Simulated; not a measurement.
# A relaxed cell of IrCl2 against its rivals

Atoms and cell were relaxed at zero pressure (-8.4 % in volume from the start). The relaxed cell:

```yaml
crystal:
  lattice:
    - [3.64202, 0.00000, 0.00000]
    - [-1.82101, 3.15408, 0.00000]
    - [0.00000, 0.00000, 5.52634]
  atoms:
    - { symbol: Ir, position: [0.00000, 0.00000, 0.00000] }
    - { symbol: Cl, position: [0.33333, 0.66667, 0.22664] }
    - { symbol: Cl, position: [0.66667, 0.33333, 0.77336] }
```

Space group P-3m1 (No. 164); conventional cell a = 3.642 Å, b = 3.642 Å, c = 5.526 Å, α = 90.00°, β = 90.00°, γ = 120.00°.

Method: r2SCAN, PAW datasets, plane waves to 500 eV, 10×10×5 Γ-centred mesh, fermi-dirac occupations of width 0.100 eV. Spin: none; no U, no spin-orbit coupling.

Where does it lie against the elements?

0.002 eV an atom at 0 K against the elements' lowest computed crystals and the free molecules of gases, with no empirical correction.

Does it lie on the convex hull?

Among the phases that we computed and relaxed alike, the lowest mixture with other formulas is 11 % Ir + 89 % IrCl$_{3}$ (shares of atoms). The cell lies 644 meV an atom above it, so it would gain by splitting into them.

The start was: a known structure type with other elements put in, at an estimated volume. An invented cell need not be a known compound.

Caveats: an odd electron count without spin, so a state with a moment may lie lower; differences under 20 meV an atom lie within the error of meshes and cutoff; no moments were allowed, so a magnetic state may lie lower; the relaxation keeps the start's symmetry, so a distorted cell may lie lower; a metal without spin among anions, where moments or a distortion may lower the energy; no dispersion correction, which matters between weakly bound layers; no spin-orbit coupling, which can move compounds of heavy elements by tens of meV.

Run time: the run behind this (3 atoms in its input) took 64 s of wall time on 2 threads of Arm Neoverse V1, with a peak memory of 0.56 GiB. Launch command: `dft run input.yaml --threads 2 --pin off --max-ram 3584MiB --backend cpu --events-out ev --progress --plain --runs-dir out`. The host was shared, so the time is rough. The program was a development build.
